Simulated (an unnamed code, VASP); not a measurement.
**One calculation of BaZrS3, two programs**

```xyz
5
Lattice="5.1200 0.0000 0.0000 0.0000 5.1200 0.0000 0.0000 0.0000 5.1200" Properties=species:S:1:pos:R:3 pbc="T T T"
Ba    0.0000    0.0000    0.0000
Zr    2.5600    2.5600    2.5600
S     2.5600    2.5600    0.0000
S     2.5600    0.0000    2.5600
S     0.0000    2.5600    2.5600
```

Measurements of this composition are mostly on another form, of space group No. 62.

Alike in both runs: task single point; functional PBE; k mesh 4 × 4 × 4; occupations gaussian, width 0.05 eV; no spin polarisation.

|  | VASP | unnamed code |
| --- | --- | --- |
| version | VASP 6.6.1 | unnamed code |
| potentials or method | VASP PAW PBE potentials, release 64 (Ba_sv, Zr_sv, S) | scalar-relativistic, plane waves, PAW |
| plane-wave cutoff (eV) | 520 | 420 |
| valence electrons in the cell | 40 | 40 |

|  | VASP | unnamed code | unnamed code less VASP |
| --- | --- | --- | --- |
| gap on the k mesh at the Fermi level (eV) | 0.54 | 0.55 | +0.012 |
| least direct gap on the mesh (eV) | 0.96 | 0.97 | +0.003 |
| pressure (GPa) | -2.8 | -3.0 | -0.19 |

Caveats: spin-orbit coupling is left out, which moves the levels of the heavy elements. A k mesh can miss the band edges.

How long it took:

|  | VASP | unnamed code |
| --- | --- | --- |
| wall time | not given | 5.8 s |
| run on | 1 core | 1 thread |
| processor | AMD EPYC 9R45 (Zen 5) | Arm Neoverse N1 |
| launch command | `mpirun -np 1 vasp_std > vasp.out` | `dft run input.yaml --threads 1 --pin off --max-ram 1228MiB --backend cpu --events-out ev --progress --plain --runs-dir out` |

Each run was timed once on a shared host, so it is rough. A time includes anything else that the run computed. The unnamed code was a development build.
